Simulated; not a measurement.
Theory: DFT PBE, scalar-relativistic, plane waves, PAW.

Levels along Γ–X–U | K–Γ–L–W–X, in eV from a zero inside the gap, sorted by energy at each point. Points in fractions of the primitive reciprocal vectors: Γ (0.000 0.000 0.000), X (0.500 0.000 0.500), U (0.625 0.250 0.625), K (0.375 0.375 0.750), L (0.500 0.500 0.500), W (0.500 0.250 0.750).
```tsv
point	k (1/Å, with 2π)	band 6	band 7	band 8	band 9	band 10	band 11
Γ	0.000	-1.38	-1.38	-1.38	2.22	6.55	6.55
-	0.601	-3.89	-2.32	-2.32	3.57	4.27	6.74
X	1.201	-5.48	-3.02	-3.02	1.38	3.05	10.48
-	1.414	-5.36	-3.58	-2.94	1.82	3.67	9.70
U	1.626	-4.99	-4.50	-2.71	2.51	5.29	8.22
K	1.626	-4.99	-4.50	-2.71	2.51	5.29	8.22
-	2.263	-4.37	-2.82	-1.68	4.74	5.83	5.89
Γ	2.900	-1.38	-1.38	-1.38	2.22	6.55	6.55
-	3.421	-4.14	-1.69	-1.69	3.52	6.40	6.40
L	3.941	-6.12	-1.95	-1.95	3.15	5.50	5.50
-	4.365	-5.60	-3.46	-2.50	4.16	4.69	6.97
W	4.790	-4.53	-4.53	-3.69	3.81	6.53	6.53
-	5.091	-5.23	-3.58	-3.39	2.38	4.12	8.61
X	5.391	-5.48	-3.02	-3.02	1.38	3.05	10.48
```

The cell has space group Fm-3m, 2 atoms and 16 electrons in the valence of the PAW potentials, and holds 2 elements, among them Mg; it is relaxed at this level.

Cutoff 420 eV, k mesh 8×8×8. No spin polarisation.

Problem. Which material gives these bands?

Solution. MgS, conventional cell a = 5.230 Å (cubic). Other compounds weren't ruled out.

The cell was reached from a generator's guess, though it ends in a space group that the Crystallography Open Database lists for this formula.

Wall time of the runs with 2 atoms in the input, where recorded: PBE cell relaxation, 2.7 s; PBE single point, 11 s. They ran on one thread of Arm Neoverse V2. Launch command: `dft run input.yaml --threads 1 --pin off --max-ram 2560MiB --backend cpu --events-out ev --progress --plain --runs-dir out`. Each time covers all that its run computed. The hosts were shared with other jobs. The program was a development build.
